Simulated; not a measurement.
An input (plane waves, PAW) for NiO2 (CdI2-type structure) that has something wrong with it:

```yaml
crystal:
  lattice:
    - [2.82122978075, 0.0, 0.0]
    - [-1.410614890375, 2.443256660043, 0.0]
    - [0.0, 0.0, 5.3545096257]
  atoms:
    - { symbol: Ni, position: [0.0, 0.0, 0.0], spin: 4.0 }
    - { symbol: O, position: [0.3333333333333, 0.6666666666667, 0.1759224506] }
    - { symbol: O, position: [0.6666666666667, 0.3333333333333, 0.8240775494] }
basis:
  ecutwfc: 420
  ecutrho_ratio: 4
kpoints:
  mp_grid: { grid: [14, 14, 6], kspacing: 0.3 }
hamiltonian:
  xc: pbe
scf:
  occupations: { method: gaussian, width: 0.05 }
  max_iter: 75
output:
  forces: true
  stress: true
magnetization:
  spin_polarized: true
```

Launched as:
```sh
dft run input.yaml --threads 2 --pin off --max-ram 2662MiB --backend cpu --events-out ev --progress --plain --runs-dir out
```

What is wrong with it?

Both a mesh and a spacing. Against the sound input: kpoints.mp_grid.kspacing: 0.3 (the cap on iterations is only a precaution).

What the program printed:

```
Error: invalid value for `kpoints.mp_grid.kspacing`: mutually exclusive with `grid` — set one or the other
```

The input was refused before any iteration. It ran for 0.05 s on 2 threads of Arm Neoverse V2, on a shared host, peak memory 0.071 GiB. The run before the change (PBE, 420 eV, 14×14×6 mesh) gave:

```tsv
run	P (GPa)	gap on the mesh (eV)	cell moment (μB)	largest force component (eV/Å)
sound	0.0	1.14	0.00	0.000
```

The two runs also differ in their start: the sound one had the moments 0.05, 0.00, 0.00 μB typed, and went on from the state of an earlier run.

The start was a prototype's sites filled with these elements. The Crystallography Open Database lists the compound in space group C2/m, so this is a trial structure.

Of that run: Kohn–Sham gaps of semilocal functionals lie under measured ones, often by a third or more. The structure is built of weakly bound layers, and this functional has no dispersion term, so their spacing and all that hangs on it (volume, the soft elastic constants, low modes, dielectric constants) are poorly given.
